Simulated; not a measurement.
**Computed properties of AlB3P4 (ordering on zincblende)**

All numbers come from a plane-wave code. (Calculated; spin-unpolarised; the phase may be known or hypothetical.)

Structure: AlB3P4, ordered on the zincblende lattice (P-43m) with 8 atoms a cell, at its r2SCAN minimum. The symmetry is P-43m (No. 215, cubic); conventional cell a = 4.803 Å, 13.85 Å³ an atom. B is surrounded by 4 P at 2.04 Å; P is surrounded by 3 B at 2.04 Å and 1 Al at 2.23 Å; Al is surrounded by 4 P at 2.23 Å.

Relaxed lattice by functional, symmetry kept:
```json
{"functional": "PBE", "k mesh": "6×6×6", "a (Å)": "4.815", "volume (Å³/atom)": "13.96"}
{"functional": "r2SCAN", "k mesh": "6×6×6", "a (Å)": "4.803", "volume (Å³/atom)": "13.85"}
```

Band edges at fixed r2SCAN geometry:

| level | k mesh | gap (eV) | kind | edges | least direct gap (eV) | rough cost |
| --- | --- | --- | --- | --- | --- | --- |
| PBE | 6×6×6 | 0.98 | indirect | Γ → Γ–X (0.33) | 1.01 | 15 core-seconds |
| r2SCAN | 6×6×6 | 1.19 | indirect | Γ → Γ–X (0.33) | 1.22 | 17 core-seconds |
| HSE06 | 4×4×4 | 1.68 | indirect | Γ → Γ–X (0.33) | 1.74 | 2.4 core-minutes |
| PBE0 | 4×4×4 | 2.36 | indirect | Γ → Γ–X (0.33) | 2.43 | 2.4 core-minutes |

PBE: smearing of 0.02 eV; the others have fixed occupations.
Wave cutoffs: 420 eV, 500 eV (r2SCAN).
Points off the special ones are mesh points or PBE's searched band edges, reused at the other levels.
Costs come from shared machines and give only the order; PBE's includes the band path. The runs had 4 threads of Arm Neoverse V1 (shared host).

HSE06 gives an indirect gap of 1.68 eV, from Γ to Γ–X (0.33 of the way from Γ); the least direct gap is 1.74 eV at Γ.

r2SCAN covers 29 % of the step from PBE to HSE06, while HSE06 needs about 8 times r2SCAN's rough cost (on a coarser mesh). Direct and least gap lie within 0.04 eV at some levels, so the kind of gap isn't settled.

r2SCAN (ground state on 4×4×4): ε∞: 9.14 in all directions. Born charges, averaged over directions: B +0.35, P -0.70, Al +1.73 e.
